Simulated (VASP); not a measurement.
# AlAs in VASP: one cell, several levels of theory, part 2 of 2

VASP 6.6.1, plane waves, PAW. Earlier steps stand in the parts before.

## Step 3: r2SCAN

INCAR reads:

```
ENCUT = 520.000000
SIGMA = 0.010000
EDIFF = 1.00e-07
ALGO = Normal
METAGGA = R2SCAN
PREC = Accurate
IBRION = -1
ISIF = 2
ISMEAR = 0
NBANDS = 11
NELM = 120
NSW = 0
LASPH = .TRUE.
LCHARG = .FALSE.
LWAVE = .FALSE.
LREAL = .FALSE.
```

KPOINTS reads:

```
KPOINTS created by Atomic Simulation Environment
0
Gamma
8 8 8
0 0 0
```

KPOINTS_OPT reads:

```
special points
7
Reciprocal
0.0000000000 0.0000000000 0.0000000000 1
-0.5000000000 -0.5000000000 0.0000000000 1
-0.3750000000 -0.3750000000 0.2500000000 1
-0.3750000000 0.0000000000 0.3750000000 1
0.0000000000 0.0000000000 0.5000000000 1
-0.5000000000 -0.2500000000 0.2500000000 1
0.0000000000 0.5000000000 0.5000000000 1
```

POSCAR reads:

```
Al As
 1.0000000000000000
     0.0000000000000000    2.8389246376999999    2.9524816232000002
     2.8389246376999999    0.0000000000000000    2.9524816232000002
     2.8389246376999999    2.8389246376999999    0.0000000000000000
 Al  As
   1   1
Cartesian
  0.0000000000000000  0.0000000000000000  0.0000000000000000
  1.4194623188500000  1.4194623188500000  1.4762408116000001
```

Command:

```sh
$ mpirun -np 1 vasp_std
```

Printed to the terminal (iteration lines stand in OSZICAR):

```text
POSCAR found type information on POSCAR AlAs
 POSCAR found :  2 types and       2 ions
 -----------------------------------------------------------------------------
|                                                                             |
|                                                                             |
|     You enforced a specific xc type in the INCAR file but a different       |
|     I HOPE YOU KNOW WHAT YOU ARE DOING!                                     |
|                                                                             |
 -----------------------------------------------------------------------------

 LDA part: xc-table for (None), standard interpolation
 POSCAR, INCAR and KPOINTS ok, starting setup
 FFT: planning ... GRIDC
 FFT: planning ... GRID_SOFT
 FFT: planning ... GRID
 WAVECAR not read
 entering main loop
 Start KPOINTS_OPT (optional k-point list driver)
k-point batch [1-7\7]
```

OSZICAR:

```text
N       E                     dE             d eps       ncg     rms          rms(c)
DAV:   1     0.824236506302E+00    0.82424E+00   -0.29919E+03  1298   0.559E+02
DAV:   2    -0.229193273271E+02   -0.23744E+02   -0.22813E+02  1671   0.892E+01
DAV:   3    -0.239227898597E+02   -0.10035E+01   -0.10019E+01  1674   0.187E+01
DAV:   4    -0.239299605734E+02   -0.71707E-02   -0.71701E-02  1524   0.188E+00
DAV:   5    -0.239301111070E+02   -0.15053E-03   -0.15053E-03  1608   0.266E-01    0.419E+00
DAV:   6    -0.226575781036E+02    0.12725E+01   -0.64768E-01  1450   0.350E+00    0.241E+00
DAV:   7    -0.226622272069E+02   -0.46491E-02   -0.17424E-01  1445   0.191E+00    0.102E+00
DAV:   8    -0.226686354874E+02   -0.64083E-02   -0.11731E-02  1612   0.671E-01    0.182E-01
DAV:   9    -0.226685599416E+02    0.75546E-04   -0.11454E-03  1538   0.150E-01    0.127E-01
DAV:  10    -0.226686074940E+02   -0.47552E-04   -0.13030E-04  1496   0.851E-02    0.383E-02
DAV:  11    -0.226686049046E+02    0.25894E-05   -0.92186E-06  1491   0.149E-02    0.189E-02
DAV:  12    -0.226686065066E+02   -0.16020E-05   -0.53755E-06  1492   0.934E-03    0.358E-03
DAV:  13    -0.226686065727E+02   -0.66131E-07   -0.93591E-07  1456   0.399E-03
   1 F= -.22668607E+02 E0= -.22668607E+02  d E =-.121095E-20
       N       E                     dE             ncg
DAV:   1     0.555951750335E+03   -0.15515E+04      154
DAV:   2     0.392724911718E+03   -0.16323E+03      218
DAV:   3     0.385887286442E+03   -0.68376E+01      222
DAV:   4     0.385842632998E+03   -0.44653E-01      205
DAV:   5     0.385842060637E+03   -0.57236E-03      189
DAV:   6     0.385842043401E+03   -0.17236E-04      202
DAV:   7     0.385842042795E+03   -0.60588E-06      192
DAV:   8     0.385842042775E+03   -0.20186E-07      184
```

OUTCAR, selected sections:

```text
k-points           NKPTS =     59   k-points in BZ     NKDIM =     59   number of bands    NBANDS=     11

   NELECT =       8.0000    total number of electrons

   dimension x,y,z NGX =    30 NGY =   30 NGZ =   30
   dimension x,y,z NGXF=    60 NGYF=   60 NGZF=   60

  energy-cutoff  :      520.00
  volume of cell :       47.59
      direct lattice vectors                 reciprocal lattice vectors
     0.000000000  2.838924638  2.952481623    -0.176123027  0.176123027  0.169349064
     2.838924638  0.000000000  2.952481623     0.176123027 -0.176123027  0.169349064
     2.838924638  2.838924638  0.000000000     0.176123027  0.176123027 -0.169349064

 k-points in reciprocal lattice and weights: KPOINTS created by Atomic Simulation Env
   0.00000000  0.00000000  0.00000000       0.002
   0.12500000  0.00000000  0.00000000       0.016
   0.25000000  0.00000000  0.00000000       0.016
   0.37500000  0.00000000  0.00000000       0.016
   0.50000000  0.00000000  0.00000000       0.008
   0.12500000  0.12500000  0.00000000       0.004
   0.25000000  0.12500000  0.00000000       0.016
   0.37500000  0.12500000  0.00000000       0.016
[... 51 more k-points ...]

 E-fermi :   3.3992

 k-point     1 :       0.0000    0.0000    0.0000
  band No.  band energies     occupation
      1      -8.7824      2.00000
      2       3.1277      2.00000
      3       3.3380      2.00000
      4       3.3380      2.00000
      5       5.5493      0.00000
      6       7.8680      0.00000
      7       7.8680      0.00000
      8       7.9410      0.00000
      9      12.3093      0.00000
     10      12.7251      0.00000
     11      13.0540      0.00000

 k-point     2 :       0.1250    0.0000    0.0000
  band No.  band energies     occupation
      1      -8.6317      2.00000
      2       1.8814      2.00000
      3       3.0280      2.00000
      4       3.1990      2.00000
      5       6.2987      0.00000
      6       8.1141      0.00000
      7       8.1567      0.00000
      8       8.3460      0.00000
      9      11.8393      0.00000
     10      12.4050      0.00000
     11      13.4409      0.00000

 k-point     3 :       0.2500    0.0000    0.0000
  band No.  band energies     occupation
      1      -8.2157      2.00000
      2      -0.0602      2.00000
      3       2.6758      2.00000
      4       2.9206      2.00000
      5       6.1617      0.00000
      6       8.4618      0.00000
      7       8.5882      0.00000
      8      10.0258      0.00000
      9      11.9482      0.00000
     10      12.1297      0.00000
     11      13.3182      0.00000

 k-point     4 :       0.3750    0.0000    0.0000
  band No.  band energies     occupation
      1      -7.6847      2.00000
      2      -1.5938      2.00000
      3       2.3924      2.00000
      4       2.6960      2.00000
      5       5.8159      0.00000
      6       8.3306      0.00000
      7       8.5761      0.00000
      8      11.4461      0.00000
      9      13.2206      0.00000
     10      13.2603      0.00000
     11      13.7330      0.00000

 k-point     5 :       0.5000    0.0000    0.0000
  band No.  band energies     occupation
      1      -7.4059      2.00000
      2      -2.2167      2.00000
      3       2.2884      2.00000
      4       2.6141      2.00000
      5       5.6827      0.00000
      6       8.2196      0.00000
      7       8.4830      0.00000
      8      11.5624      0.00000
      9      14.7978      0.00000
     10      15.2288      0.00000
     11      15.5713      0.00000

 k-point     6 :       0.1250    0.1250    0.0000
  band No.  band energies     occupation
      1      -8.5903      2.00000
      2       1.8077      2.00000
      3       2.8838      2.00000
      4       2.8838      2.00000
      5       6.9080      0.00000
      6       7.3610      0.00000
      7       8.6581      0.00000
      8       8.6581      0.00000
      9      10.7432      0.00000
     10      13.3223      0.00000
     11      13.7135      0.00000

 k-point     7 :       0.2500    0.1250    0.0000
  band No.  band energies     occupation
      1      -8.2683      2.00000
      2       0.3966      2.00000
      3       2.4371      2.00000
      4       2.5311      2.00000
      5       7.0170      0.00000
      6       7.7232      0.00000
      7       9.1923      0.00000
      8       9.3280      0.00000
      9      11.0062      0.00000
     10      13.2430      0.00000
     11      14.5564      0.00000

 k-point     8 :       0.3750    0.1250    0.0000
  band No.  band energies     occupation
      1      -7.7648      2.00000
      2      -1.1212      2.00000
      3       1.8802      2.00000
      4       2.3346      2.00000
      5       6.7397      0.00000
      6       7.9997      0.00000
      7       9.4183      0.00000
      8      10.0636      0.00000
      9      12.7735      0.00000
     10      14.0197      0.00000
     11      14.2070      0.00000

 k-point     9 :       0.5000    0.1250    0.0000
  band No.  band energies     occupation
      1      -7.3569      2.00000
      2      -2.0387      2.00000
      3       1.4714      2.00000
      4       2.3586      2.00000
      5       6.6014      0.00000
      6       7.9471      0.00000
      7       9.1114      0.00000
      8      11.6776      0.00000
      9      13.3685      0.00000
     10      15.1102      0.00000
     11      15.2348      0.00000

 k-point    10 :      -0.3750    0.1250    0.0000
  band No.  band energies     occupation
      1      -7.4367      2.00000
      2      -1.8524      2.00000
      3       1.3382      2.00000
      4       2.5862      2.00000
      5       6.6695      0.00000
      6       8.1691      0.00000
      7       8.8946      0.00000
      8      11.4903      0.00000
      9      12.8313      0.00000
     10      13.6326      0.00000
     11      15.5354      0.00000

 k-point    11 :      -0.2500    0.1250    0.0000
  band No.  band energies     occupation
      1      -7.9128      2.00000
      2      -0.6732      2.00000
      3       1.5351      2.00000
      4       2.9312      2.00000
      5       6.9218      0.00000
      6       8.4690      0.00000
      7       8.7197      0.00000
      8       9.9693      0.00000
      9      11.4131      0.00000
     10      13.6055      0.00000
     11      14.6841      0.00000

[... the tables of k-points 12 to 59 left out ...]

  Total       -0.5793976     -0.5793976     -1.3599148      0.0000000      0.0000000     -0.0000000
  in kB      -19.5057353    -19.5057353    -45.7822737      0.0000000      0.0000000     -0.0000000
  external PRESSURE =     -28.2645814 kB  Pullay stress =       0.0000000 kB

 POSITION                                       TOTAL-FORCE (eV/Angst)
 -----------------------------------------------------------------------------------
      0.00000      0.00000      0.00000         0.000000      0.000000      0.000000
      1.41946      1.41946      1.47624        -0.000000     -0.000000     -0.000000
 -----------------------------------------------------------------------------------
    total drift:                               -0.000002     -0.000002     -0.000003

  FREE ENERGIE OF THE ION-ELECTRON SYSTEM (eV)
  ---------------------------------------------------
  free  energy   TOTEN  =       -22.6686065727 eV

  energy  without entropy=      -22.6686065727  energy(sigma->0) =      -22.66860657
```

Hardware: 1 MPI rank of Intel Xeon Platinum 8488C, shared host.

The levels at the points of KPOINTS_OPT are read from vasprun.xml.

Near the gap, in eV above the top of the last filled band v; c is the band after it:

```csv
point,v−1,v,c,c+1
Γ,0.00,0.00,2.21,4.53
X,-2.03,-2.03,1.93,2.85
U,-3.37,-1.66,2.76,5.57
K,-3.37,-1.93,2.48,5.09
L,-1.05,-0.72,2.34,4.88
W,-3.14,-2.78,4.73,5.92
```

r2SCAN gives an indirect gap of 1.73 eV, from Γ to (0.00, 0.50, 0.50); the least direct gap is 2.21 eV. Pressure: -2.83 GPa; the forces vanish within 0.01 eV/Å.

## Step 4: What came out

This closing draws on all 2 parts.

```
 level  gap (eV)  pressure (GPa)  unnamed: gap (eV)  unnamed: pressure (GPa)
   PBE      1.39           -0.71              1.40                   -0.86
r2SCAN      1.73           -2.83              1.74                   -2.77
```

What this shows: The gap spans 1.39 eV (PBE) to 1.73 eV (r2SCAN). At this one volume the pressure spans -2.8 GPa (r2SCAN) to -0.7 GPa (PBE): PBE wants the largest cell and r2SCAN the smallest. The two programs agree on the gap within 0.02 eV, far less than the spread between functionals. Each program uses its own PAW datasets and cutoff. VASP's cell holds 8 valence electrons and the unnamed code's 18.

Wall time of the runs with 2 atoms in the input: PBE single point, 24 s; r2SCAN single point, 80 s. They ran on one MPI rank of Intel Xeon Platinum 8488C. This isn't a like-for-like benchmark. The machines were shared, so the times are rough.
